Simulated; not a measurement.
Notes on LiYbS2

```
CELL_PARAMETERS angstrom
3.82391 0.00000 0.00000
-1.91195 3.31161 0.00000
-3.82391 2.20773 12.65203
ATOMIC_POSITIONS crystal
Li 0.00000 0.00000 0.00000
Li 0.00000 0.00000 0.50000
Yb 0.50000 0.50000 0.25000
Yb 0.50000 0.50000 0.75000
S 0.24472 0.75528 0.36708
S 0.24472 0.75528 0.86708
S 0.75528 0.24472 0.13292
S 0.75528 0.24472 0.63292
```

Method: PBE, with U_eff = 6.75 eV on Yb f (atomic projectors), collinear spin; PAW, plane waves to 420 eV, 6×6×3 Γ-centred mesh, fermi-dirac occupations (width 0.0189 eV), atoms fixed.

Magnetic state (reached from a saved solution, and it need not be the lowest): Yb3 down, Yb4 up.

Problem. Give the Bader charges.

Solution. Bader charges in e: Li +0.90, Yb +1.86, S -1.38. In the mean Yb gives up most and S takes most.

Problem. Describe some of the short contacts.

Solution. Yb–S at 2.66 Å: least valence density 0.34 e/Å³ and ELF 0.20 there. Li–S at 2.78 Å: least valence density 0.06 e/Å³ and ELF 0.02 there, a closed-shell (ionic or weak) contact. Both are smooth PAW fields, read partly inside the augmentation spheres.

Problem. What does the stress say?

Solution. The pressure is 1.6 GPa (compression positive), so with the atoms held at these fractions the cell would first expand. The principal stresses 0.3, 2.3, 2.3 GPa differ, so its shape would change too.

Problem. Give the spin moments.

Solution. Yb3 -0.96, Yb4 +0.96 μB of spin moment in Bader basins; net size 0.00 μB a cell.

Problem. Is there a gap, and of what kind?

Solution. The gap is 0.55 eV, indirect or between spins (the least direct gap found is 0.72 eV). A semilocal functional usually gives too small a gap.

Origin: a known structure type with other elements, at an estimated volume, so it need not be a known compound.

The run behind this (8 atoms in its input) took 4.7 min of wall time on one thread (processor not recorded). The program was a development build.
